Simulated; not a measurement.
Level of theory: DFT PBE, scalar-relativistic, plane waves, PAW. Settings: cutoff 420 eV, Γ-centred meshes spaced at most about 0.3 Å⁻¹, and about 0.25 Å⁻¹ or finer for metals (2π included), Gaussian smearing. No spin polarisation.

Each guess is relaxed in cell and atoms at zero pressure, on a coarse mesh first where it starts far from rest and then on a converged one. The steps can't lower the symmetry of the start, but it can rise. Energies are static (0 K, no zero-point motion).

Two unrelaxed guesses for GaCu3W:

A.

```
Ga Cu W
1.0
     3.98978    0.00000    0.00000
     0.00000    3.98978    0.00000
     0.00000    0.00000    3.98746
Ga Cu W
1 3 1
Cartesian
  0.0000 0.0000 3.9714
  1.9949 0.0000 1.9845
  0.0000 1.9949 1.9845
  1.9949 1.9949 3.9811
  1.9949 1.9949 1.9887
```

B.

```
Ga Cu W
1.0
     4.28696    0.00000    0.00000
     0.00000    4.28696    0.00000
     0.00000    0.00000    4.28696
Ga Cu W
1 3 1
Direct
  0.50000 0.50000 0.50000
  0.00000 0.50000 0.50000
  0.50000 0.50000 0.00000
  0.50000 0.00000 0.50000
  0.00000 0.00000 0.00000
```

Question: Which guess leads to the lower structure, and by how much?

Answer: A ends lower, by 0.72 eV/atom. A: P4mm at 12.7 Å³/atom → P4mm at 14.4 Å³/atom; B: Pm-3m at 15.8 Å³/atom → Pm-3m (antiperovskite type) at 15.8 Å³/atom. Counting all near atoms (those within 1.25 times the shortest distance at each site; a plus sign parts nearer from farther groups; a slash parts the counts of unlike sites), the end of A has Ga 8+4, Cu 4+4/9, W 9+4 and the end of B has Ga 6, Cu 2, W 12+8. End of A. Conventional cell: a = 3.262 Å, c = 6.772 Å. Ga has 4 Cu at 2.61 Å and 4 W at 2.75 Å; around Cu on a site of symmetry 2mm lie 4 Cu at 2.31 Å, 2 Cu at 2.55 Å and 2 W at 2.65 Å; W is surrounded by 5 Cu at 2.65–2.72 Å, 4 Ga at 2.75 Å and 4 W at 3.26 Å; 1 more site not described. End of B. Conventional cell: a = 4.288 Å. Ga has 6 Cu at 2.14 Å; Cu is surrounded by 2 Ga at 2.14 Å, 4 W at 3.03 Å and 8 Cu at 3.03 Å; W has 12 Cu at 3.03 Å.

Shaken at random and relaxed again, the end of A falls into a cell with space group I4mm (No. 107), 0.39 eV/atom lower and the lowest form computed, so it is a saddle point or a shallow minimum. Shaken at random and relaxed again, the end of B falls into a cell with space group Amm2 (No. 38), 0.85 eV/atom lower, so it is a saddle point or a shallow minimum. Even the lowest of the cells shown lies +0.51 eV/atom against the elements. These runs have no spin–orbit coupling, which can matter for W.

Some types were kept out of the candidates beforehand, so the set may lack a known form.
